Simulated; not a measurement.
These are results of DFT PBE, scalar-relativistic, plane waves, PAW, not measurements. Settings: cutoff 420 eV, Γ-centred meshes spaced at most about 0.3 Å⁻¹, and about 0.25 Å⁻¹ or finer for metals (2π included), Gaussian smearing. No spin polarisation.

Each guess is relaxed in cell and atoms at zero pressure, on a coarse mesh first where it starts far from rest and then on a converged one. The steps can't lower the symmetry of the start, but it can rise. Energies are static (0 K, no zero-point motion).

Two unrelaxed guesses for LaLu2N3:

A.

Space group P6/mmm (No. 191). a = 5.494 Å, b = 5.494 Å, c = 4.263 Å, α = 90.00°, β = 90.00°, γ = 120.00°
```tsv
atom	site	symmetry	x	y	z
La	1a	6/mmm	0.0000	0.0000	0.0000
Lu	2c	-6m2	0.3333	0.6667	0.0000
N	3g	mmm	0.5000	0.0000	0.5000
```

B.

Space group P-6m2 (No. 187). a = 3.995 Å, b = 3.995 Å, c = 8.414 Å, α = 90.00°, β = 90.00°, γ = 120.00°
| atom | site | symmetry | x | y | z |
| --- | --- | --- | --- | --- | --- |
| La | 1e | -6m2 | 0.6667 | 0.3333 | 0.0000 |
| Lu | 2h | 3m. | 0.3333 | 0.6667 | 0.2462 |
| N | 1f | -6m2 | 0.6667 | 0.3333 | 0.5000 |
| N | 1a | -6m2 | 0.0000 | 0.0000 | 0.0000 |
| N | 1b | -6m2 | 0.0000 | 0.0000 | 0.5000 |

Question: Which guess leads to the lower structure, and by how much?

Answer: A ends lower, by 0.88 eV/atom. A: P6/mmm at 18.6 Å³/atom → P6/mmm at 15.7 Å³/atom; B: P-6m2 at 19.4 Å³/atom → P-6m2 at 20.3 Å³/atom. Counting N atoms around La and Lu (those within 1.25 times the shortest such distance or 1.15 times the sum of covalent radii, 1.27 where that leaves under three; the shortest distance is added where it exceeds 1.18 times the sum of covalent radii), the end of A has La 12 from 3.3 Å, Lu 6 and the end of B has La 3, Lu 6. End of A. Conventional cell: a = 5.934 Å, c = 3.092 Å. La has 2 La at 3.09 Å, 12 N at 3.35 Å and 6 Lu at 3.43 Å; Lu has 6 N at 2.31 Å, 2 Lu at 3.09 Å, 3 La at 3.43 Å and 3 Lu at 3.43 Å; N has 4 Lu at 2.31 Å, 6 N at 2.97–3.09 Å and 4 La at 3.35 Å. End of B. Conventional cell: a = 3.814 Å, c = 9.669 Å. La has 3 N at 2.20 Å, 6 La at 3.81 Å and 6 Lu at 4.14 Å; Lu is surrounded by 6 N at 2.57 Å, 1 Lu at 2.66 Å, 6 Lu at 3.81 Å, 3 La at 4.14 Å and 3 N at 4.14 Å; around N on its first site lie 3 N at 2.20 Å and 6 Lu at 2.57 Å; 2 more sites not described.

Ends held by symmetry can be saddle points. Neither end is the lowest form computed: that has La and Lu ordered on rock salt sites, space group P-3m1 (No. 164) and lies 0.76 eV/atom below the better end. Some types were kept out of the candidates beforehand, so the set may lack a known form.
